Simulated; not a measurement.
Computed with DFT PBE, scalar-relativistic, plane waves, PAW. All cells share a 420 eV cutoff and Γ-centred k meshes spaced about 0.3 Å⁻¹ or finer (0.25 for metals, 2π included). No spin polarisation in the final relaxations.

Temperature and zero-point effects are left out. All come from trial cells, and lower structures may exist.

Question: Which of these relaxed structures of TePtW₅ is the lowest in energy?
A.

```cif
data_structure
_symmetry_space_group_name_H-M 'P4/mmm'
_symmetry_Int_Tables_number 123
_cell_length_a 3.9709
_cell_length_b 3.9709
_cell_length_c 8.0367
_cell_angle_alpha 90.000
_cell_angle_beta 90.000
_cell_angle_gamma 90.000
_cell_volume 126.73
loop_
_atom_site_label
_atom_site_type_symbol
_atom_site_symmetry_multiplicity
_atom_site_Wyckoff_symbol
_atom_site_fract_x
_atom_site_fract_y
_atom_site_fract_z
_atom_site_occupancy
Te1 Te 1 b 0.00000 0.00000 0.50000 1
Pt1 Pt 1 a 0.00000 0.00000 0.00000 1
W1 W 1 c 0.50000 0.50000 0.00000 1
W2 W 4 i 0.50000 0.00000 0.75813 1
```

B.

```cif
data_structure
_symmetry_space_group_name_H-M 'P4/nmm:1'
_symmetry_Int_Tables_number 129
_cell_length_a 3.2264
_cell_length_b 3.2264
_cell_length_c 24.6592
_cell_angle_alpha 90.000
_cell_angle_beta 90.000
_cell_angle_gamma 90.000
_cell_volume 256.69
loop_
_atom_site_label
_atom_site_type_symbol
_atom_site_symmetry_multiplicity
_atom_site_Wyckoff_symbol
_atom_site_fract_x
_atom_site_fract_y
_atom_site_fract_z
_atom_site_occupancy
Te1 Te 2 c 0.00000 0.50000 0.92245 1
Pt1 Pt 2 c 0.50000 0.00000 0.84551 1
W1 W 2 c 0.50000 0.00000 0.21614 1
W2 W 2 c 0.00000 0.50000 0.27626 1
W3 W 2 c 0.00000 0.50000 0.40415 1
W4 W 2 c 0.50000 0.00000 0.46790 1
W5 W 2 c 0.50000 0.00000 0.34013 1
```

C.

```cif
data_structure
_symmetry_space_group_name_H-M 'P4/nmm:1'
_symmetry_Int_Tables_number 129
_cell_length_a 3.2035
_cell_length_b 3.2035
_cell_length_c 23.2843
_cell_angle_alpha 90.000
_cell_angle_beta 90.000
_cell_angle_gamma 90.000
_cell_volume 238.96
loop_
_atom_site_label
_atom_site_type_symbol
_atom_site_symmetry_multiplicity
_atom_site_Wyckoff_symbol
_atom_site_fract_x
_atom_site_fract_y
_atom_site_fract_z
_atom_site_occupancy
Te1 Te 2 c 0.50000 0.00000 0.88299 1
Pt1 Pt 2 c 0.00000 0.50000 0.96209 1
W1 W 2 c 0.50000 0.00000 0.19560 1
W2 W 2 c 0.00000 0.50000 0.26251 1
W3 W 2 c 0.50000 0.00000 0.33039 1
W4 W 2 c 0.00000 0.50000 0.39755 1
W5 W 2 c 0.50000 0.00000 0.46597 1
```

Answer: B. It has space group P4/nmm (No. 129); the next, C, with space group P4/nmm (No. 129), lies 99 meV/atom higher. Counting Pt or W atoms around Te (for each partner element, those within 1.25 times its shortest distance or 1.15 times the sum of covalent radii, where it is the nearest in units of that sum or under 1.3; a plus sign parts groups by distance over the sum of covalent radii), the lowest has Te 5 and the next has Te 9+1. Even the lowest lies +0.07 eV/atom against the elements.

Spin–orbit coupling, which can matter for Pt, Te and W, is left out. Cells relaxed within their symmetry can be saddle points. Some structure types and database cells were kept out of the candidates from the start, so a known form may be missing.

Run times: 6 of the runs behind this (PBE cell relaxation; inputs of 7 to 14 atoms) took 54 s to 15 min of wall time each (median 2.3 min), on one thread of Intel Xeon Platinum 8375C (Ice Lake). Launch command: `dft run input.yaml --threads 1 --pin off --max-ram 2560MiB --backend cpu --events-out ev --progress --plain --runs-dir out`. The hosts were shared with other jobs. The program was a development build.
